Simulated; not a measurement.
Method: DFT PBE, scalar-relativistic, plane waves, PAW. All cells share a 420 eV cutoff and Γ-centred k meshes spaced about 0.3 Å⁻¹ or finer (0.25 for metals, 2π included). No spin polarisation.

Structures of CsNa4Mg3, relaxed with PBE:

A. Space group P6/mmm (No. 191), hexagonal, a = 5.437 Å, c = 13.258 Å. Cs is surrounded by 12 Na at 4.66 Å; around Na lie 3 Na at 3.14 Å, 1 Mg at 3.19 Å, 6 Mg at 4.47 Å and 3 Cs at 4.66 Å; Mg on a site of symmetry -6m2 is surrounded by 6 Mg at 3.14 Å and 2 Na at 3.19 Å; Mg on a site of symmetry 6/mmm is surrounded by 6 Mg at 3.14 Å.

B. Space group P-3m1 (No. 164), trigonal, a = 5.691 Å, c = 13.530 Å. Cs has 2 Mg at 3.85 Å; Na on its first site has 3 Mg at 3.31 Å, 4 Na at 3.52–3.72 Å and 3 Mg at 4.12 Å; around Na on its second site lie 6 Mg at 3.51–3.69 Å, 4 Na at 3.52–3.72 Å and 3 Na at 4.10 Å; around Mg on a site of symmetry -3m lie 2 Mg at 2.91 Å, 6 Na at 3.51 Å and 6 Na at 4.12 Å; 1 more site not described.

C. Space group Pmmm (No. 47), orthorhombic, a = 3.473 Å, b = 5.568 Å, c = 15.053 Å. Around Cs lie 2 Cs at 3.47 Å, 2 Na at 4.12 Å and 8 Mg at 4.33 Å; Na on its first site is surrounded by 5 Na at 3.20–3.47 Å and 6 Mg at 3.56–3.65 Å; Na on its second site has 4 Na at 3.32–3.47 Å, 4 Mg at 3.53 Å, 2 Mg at 3.83 Å and 1 Cs at 4.12 Å; Mg on a site of symmetry mmm has 2 Mg at 3.47 Å and 12 Na at 3.65–3.83 Å; 1 more site not described.

With PBE the energies per atom relative to A are: B +16 meV, C −33 meV.

**Question.** Does r2SCAN, as single points on these cells at 500 eV, keep the order?

**Answer.** The order stays C < A < B.

```
cell   group  coarse PBE screen (meV/atom, to 10)  PBE, fine mesh (meV/atom)  r2SCAN at the PBE cell (meV/atom)  r2SCAN pressure (GPa)  gap PBE (eV)  gap r2SCAN (eV)
   A  P6/mmm                                    0                          0                                  0                   -0.1          0.00             0.00
   B   P-3m1                                    0                         16                                 14                    0.0          0.00             0.00
   C    Pmmm                                  -60                        -33                                -48                    0.0          0.00             0.00
```

Energies count from A, gaps are read on the mesh, and pressure is positive in compression.

Even the lowest cell shown lies +0.16 eV/atom against the elements' standard structures at this level. For metals, differences of a few meV/atom aren't resolved. With atoms moved at random, A (by 91 meV/atom) fell into a lower structure. B and C had no clear such test and can be saddle points.

Wall time of the runs with 8 atoms in the input, where recorded: r2SCAN single point (3 runs), 36 to 66 s each; PBE cell relaxation (3 runs), 28 s to 2.1 min each. They ran on one thread of Intel Xeon 6975P-C (Granite Rapids). Launch command: `dft run input.yaml --threads 1 --pin off --max-ram 2560MiB --backend cpu --events-out ev --progress --plain --runs-dir out`. Each time covers all that its run computed. The hosts were shared, and the program was a development build.
